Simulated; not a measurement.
Free-standing sheet of Zr2S2N (a trial structure of the M2XT2 hcp type), relaxed with PBE+D3(BJ):

```
CELL_PARAMETERS angstrom
3.34775 0.00000 0.00000
-1.67387 2.89924 0.00000
0.00000 0.00000 36.58733
ATOMIC_POSITIONS crystal
Zr 0.33333 0.66667 0.50118
Zr 0.66667 0.33333 0.42810
N 0.00000 0.00000 0.46464
S 0.00000 0.00000 0.54586
S 0.00000 0.00000 0.38343
```

Method: DFT PBE+D3(BJ), scalar-relativistic, plane waves, PAW. Plane waves to 420 eV, a k mesh through Γ of 12×12×1 on the computed 5-atom cell and Gaussian smearing (0.10 eV); no spin polarisation. No periodic images along c.

```yaml
Band_gap_on_the_sampled_k_points: none (metal)
Work_function: 6.60 eV
```

(1) What does PBE+D3(BJ) with spin-orbit coupling give at the same atoms (12×12×1 mesh, 420 eV)?

Answers

(1) Band gap on the sampled k points none (metal or semimetal); work function 6.60 eV.

Wall times with 5 atoms in the input: PBE+D3(BJ) cell relaxation, 60 s; PBE+D3(BJ) single point with spin-orbit coupling, 5 min. They ran on one thread (processor not recorded). This isn't a like-for-like benchmark. The program was a development build.
